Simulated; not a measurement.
Level of theory: DFT PBE, scalar-relativistic, plane waves, PAW, and for the lanthanide a 4f-in-core norm-conserving potential. All cells share a 690 eV cutoff and Γ-centred k meshes spaced at most about 0.3 Å⁻¹ (about 0.25 or finer for metals, 2π included). No spin polarisation.

All energies are static (0 K, no zero-point motion).

Question: Which of these relaxed structures of SmF is the lowest in energy?
1.

Space group P-6m2 (No. 187). a = 3.373 Å, b = 3.373 Å, c = 3.854 Å, α = 90.00°, β = 90.00°, γ = 120.00°
| atom | site | symmetry | x | y | z |
| --- | --- | --- | --- | --- | --- |
| Sm | 1f | -6m2 | 0.6667 | 0.3333 | 0.5000 |
| F | 1a | -6m2 | 0.0000 | 0.0000 | 0.0000 |

2.

Space group Cmmm (No. 65). a = 3.076 Å, b = 7.010 Å, c = 3.929 Å, α = 90.00°, β = 90.00°, γ = 90.00°
```
atom  site  symmetry       x       y       z
  Sm    2d       mmm  0.0000  0.0000  0.5000
   F    2b       mmm  0.5000  0.0000  0.0000
```

3.

Space group Fm-3m (No. 225). a = 5.225 Å, b = 5.225 Å, c = 5.225 Å, α = 90.00°, β = 90.00°, γ = 90.00°
```json
{"atom": "Sm", "site": "4a", "symmetry": "m-3m", "x": "0.0000", "y": "0.0000", "z": "0.0000"}
{"atom": "F", "site": "4b", "symmetry": "m-3m", "x": "0.5000", "y": "0.0000", "z": "0.0000"}
```

4.

Space group Pm-3m (No. 221). a = 3.304 Å, b = 3.304 Å, c = 3.304 Å, α = 90.00°, β = 90.00°, γ = 90.00°
| atom | site | symmetry | x | y | z |
| --- | --- | --- | --- | --- | --- |
| Sm | 1b | m-3m | 0.5000 | 0.5000 | 0.5000 |
| F | 1a | m-3m | 0.0000 | 0.0000 | 0.0000 |

Answer: 2. The next of these, cell 3, lies 137 meV/atom higher. Forms: cell 2 Cmmm; cell 3 rock salt type, Fm-3m; cell 1 tungsten carbide type, P-6m2; cell 4 caesium chloride type, Pm-3m. Counting F atoms around Sm (those within 1.25 times the shortest such distance or 1.15 times the sum of covalent radii, 1.27 where that leaves under three): cell 2 has Sm 4; cell 3 has Sm 6; cell 1 has Sm 6; cell 4 has Sm 8. Origin: cell 1, cell 3 and cell 4, invented; cell 2, invented, then shaken at random and relaxed again. Shaken at random and relaxed again, cell 1 falls into cell 2, 196 meV/atom lower, so it is a saddle point or a shallow minimum. The lowest form computed isn't among them: it has space group P6/mmm (No. 191), 27.4 Å³/atom and lies 114 meV/atom below the best shown.

Cells without such a test can be saddle points. Some structure types and database cells were kept out of the candidates from the start, so a known form may be missing.

The lanthanide is trivalent by construction, without f bands, f moments or other valences.
